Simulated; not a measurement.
# LaRh3: input and output

Input file of the program:

```yaml
crystal:
  lattice:
    - [4.498698, 0.051031, 0.134477]
    - [0.051031, 4.544541, -0.003584]
    - [0.134477, -0.003584, 4.51666]
  atoms:
    - { symbol: Rh, position: [0.974308, 0.487122, 0.521809], spin: 1, spin_axis: [0.31341, 0.67637, 0.66656] }
    - { symbol: Rh, position: [0.461867, 0.008269, 0.508902], spin: 1, spin_axis: [0.31341, 0.67637, 0.66656] }
    - { symbol: Rh, position: [0.525836, 0.48874, 0.984629], spin: 1, spin_axis: [0.31341, 0.67637, 0.66656] }
    - { symbol: La, position: [0.976679, 0.02173, 0.018252] }
kpoints:
  mp_grid: { grid: [4, 4, 4], shift: [0.0, 0.0, 0.5] }
magnetization:
  noncollinear: true
  spin_orbit: true
scf:
  occupations: { method: methfessel_paxton, width: 0.1032 }
  lower_state_search: "off"
  max_iter: 200
hamiltonian:
  pseudopotentials: { kind: paw_fr }
  xc: pbe
basis:
  ecutwfc: 420
  fft_grid_basis: typed
output:
  forces: true
  stress: true
  eigenvalues: true
  bader: true
  populations: true
  elf: true
  write_potential: true
  volumetric_format: npy
  dos:
    e_range: [-12, 8]
    de: 0.05
    projected: { site_lists: { La: [La], Rh: [Rh] } }
    method: { smearing: { sigma: 0.1, scheme: gaussian } }
checkpoint:
  read: saved_state
```

The saved state is an earlier solution for the same cell, perhaps on another mesh. The state carries no moments; the state need not be the lowest.

Excerpt of what it printed:

```
SCF iter   1: F=—  Δρ=1.42e-2  dr2=1.19e-2  dr2_m=1.29e-4  |M|=1.00e-3 ∫|m|=1.96e-3 μB mc-row=0.0e0
SCF iter   2: F=—  S|Δr|=    0.00e0  Δρ=9.99e-3  dr2=5.77e-3  dr2_m=6.36e-5  |M|=8.28e-4 ∫|m|=1.57e-3 μB mc-row=0.0e0
SCF iter   3: F=—  S|Δr|=    0.00e0  Δρ=2.91e-3  dr2=8.76e-4  dr2_m=3.11e-5  |M|=6.78e-4 ∫|m|=1.29e-3 μB mc-row=0.0e0
SCF iter   4: F=—  S|Δr|=    0.00e0  Δρ=6.22e-4  dr2=1.05e-4  dr2_m=1.53e-5  |M|=6.25e-4 ∫|m|=1.11e-3 μB mc-row=0.0e0
SCF iter   5: F=—  S|Δr|=    0.00e0  Δρ=4.17e-4  dr2=4.45e-5  dr2_m=7.52e-6  |M|=5.94e-4 ∫|m|=9.82e-4 μB mc-row=0.0e0
SCF iter   6: F=—  S|Δr|=    0.00e0  Δρ=1.01e-4  dr2=1.42e-5  dr2_m=3.70e-6  |M|=5.65e-4 ∫|m|=8.78e-4 μB mc-row=0.0e0
SCF iter   7: F=—  S|Δr|=    0.00e0  Δρ=6.28e-5  dr2=4.60e-6  dr2_m=1.82e-6  |M|=5.40e-4 ∫|m|=7.98e-4 μB mc-row=0.0e0
SCF iter   8: F=—  S|Δr|=    0.00e0  Δρ=5.70e-5  dr2=4.89e-6  dr2_m=3.63e-7  |M|=4.94e-4 ∫|m|=6.79e-4 μB mc-row=0.0e0
SCF iter   9: F=—  S|Δr|=    0.00e0  Δρ=3.14e-5  dr2=1.45e-6  dr2_m=1.56e-8  |M|=4.42e-4 ∫|m|=5.77e-4 μB mc-row=0.0e0
SCF iter  10: F=—  S|Δr|=    0.00e0  Δρ=1.46e-5  dr2=3.13e-7  dr2_m=1.59e-8  |M|=3.82e-4 ∫|m|=4.90e-4 μB mc-row=0.0e0
SCF iter  11: F=—  S|Δr|=    0.00e0  Δρ=1.56e-5  dr2=4.25e-7  dr2_m=7.04e-9  |M|=3.44e-4 ∫|m|=4.39e-4 μB mc-row=0.0e0
SCF iter  12: F=-25469.0366 eV  S|Δr|=    0.00e0  Δρ=3.99e-6  dr2=2.74e-8  dr2_m=1.24e-9  |M|=2.92e-4 ∫|m|=3.73e-4 μB mc-row=0.0e0
SCF iter  13: F=-25469.0366 eV  S|Δr|=    0.00e0  Δρ=1.39e-6  dr2=7.59e-10  dr2_m=4.95e-10  |M|=2.32e-4 ∫|m|=2.96e-4 μB mc-row=0.0e0
SCF iter  14: F=-25469.0366 eV  S|Δr|=    0.00e0  Δρ=9.01e-7  dr2=6.41e-11  dr2_m=2.10e-10  |M|=1.53e-4 ∫|m|=1.96e-4 μB mc-row=0.0e0
SCF iter  15: F=-25469.0366 eV  S|Δr|=    0.00e0  Δρ=6.10e-7  dr2=3.55e-11  dr2_m=9.52e-11  |M|=1.03e-4 ∫|m|=1.31e-4 μB mc-row=0.0e0
SCF iter  16: F=-25469.0366 eV  S|Δr|=    0.00e0  Δρ=1.69e-7  dr2=3.31e-11  dr2_m=1.44e-12  |M|=1.27e-5 ∫|m|=1.61e-5 μB mc-row=0.0e0
Magnetization: |M| = 0.0000 μB,  M = (+0.0000, +0.0000,  0.0000) μB
Absolute magnetization: 0.0000 μB (∫|m|, with the PAW one-centre terms)
  site 0: m = (+0.0000, +0.0000,  0.0000) μB, |m| = 0.0000 μB  (R = 1.16 Å)
  site 1: m = (+0.0000, +0.0000,  0.0000) μB, |m| = 0.0000 μB  (R = 1.26 Å)
  site 2: m = (+0.0000, +0.0000,  0.0000) μB, |m| = 0.0000 μB  (R = 1.16 Å)
  site 3: m = ( 0.0000,  0.0000, +0.0000) μB, |m| = 0.0000 μB  (R = 1.20 Å)
Free energy (F): -25469.0366 eV
Harris-Foulkes:  -25469.0366 eV  (|F-HF|=1.46e-11)
Internal energy: -25469.0362 eV  (E = F + TS)
E sigma→0 (E₀):  -25469.0365 eV
Entropy (-TS):   -0.0004 eV (-0.104 meV/atom)
Fermi energy:    12.9529 eV
Step filling:    the computed levels leave a gap of 0.0025 eV = 0.0 smearing widths at the electron count; against every level under it full and every level over it empty, smearing changes F+E_penalty+E_count by -1.716 meV and its σ→0 estimate by -1.612 meV
--- Per-component energies (eV) ---
  E_band       = -679.7832
  E_kinetic    = 1901.3693
  E_local      = -7030.8948  (includes V_loc(G=0)·N_el)
  E_nonlocal   = 1168.4395
  E_hartree    = 2568.4444
  E_xc         = -796.0161
  E_vxc        = -970.7110  (∫ρ·V_xc dr)
  E_paw        = -16191.5342  (= ΣΔE_a)
  E_vpaw       = -884.8781  (= ΣTr[D̂ρ^β])
  E_aug_tail   = 0.0026  (compensation charges beyond the density's cutoff)
  E_ewald      = -7088.8470
  E_smearing   = -0.0004  (= −TS)
--- Forces (eV/Å), atoms counted from 1 ---
  atom   1  Rh     0.0252     0.1093    -0.0815
  atom   2  Rh     0.2791     0.0785     0.0223
  atom   3  Rh    -0.4769     0.1530     0.0352
  atom   4  La     0.1726    -0.3408     0.0240
--- Stress (GPa, compression-positive) ---
      -17.5115      -0.7667      -1.4251
       -0.7667     -18.0584      -0.0529
       -1.4251      -0.0529     -18.3287
  P = ⅓ Tr σ = -17.9662 GPa (-179.662 kbar)
--- Löwdin populations: 4 sites ---
  site symbol       q [e]
     0     Rh     16.9853
     1     Rh     16.9986
     2     Rh     16.9811
     3     La     10.8190
  spilling = 0.0035 (of n_electrons = 62.0000)
--- Bader charges: 4 sites ---
  site symbol  charge [e]  shift [e]  m_x [muB]  m_y [muB]  m_z [muB]
     0     Rh     -0.4774     0.0000     0.0000     0.0000     0.0000
     1     Rh     -0.4999     0.0000     0.0000     0.0000     0.0000
     2     Rh     -0.4810     0.0000     0.0000     0.0000     0.0000
     3     La      1.4582     0.0000     0.0000     0.0000     0.0000
```

Origin: a cell with a point defect, so it need not be a known compound. Caveats: the SCF threshold is loose for a stress; the k mesh is coarse if the cell is a metal; atoms or cell far from equilibrium; f levels without a U or exact exchange are poorly placed.

The run behind this (4 atoms in its input) needed 2.4 min on 2 threads (processor not recorded). The program was a development build.
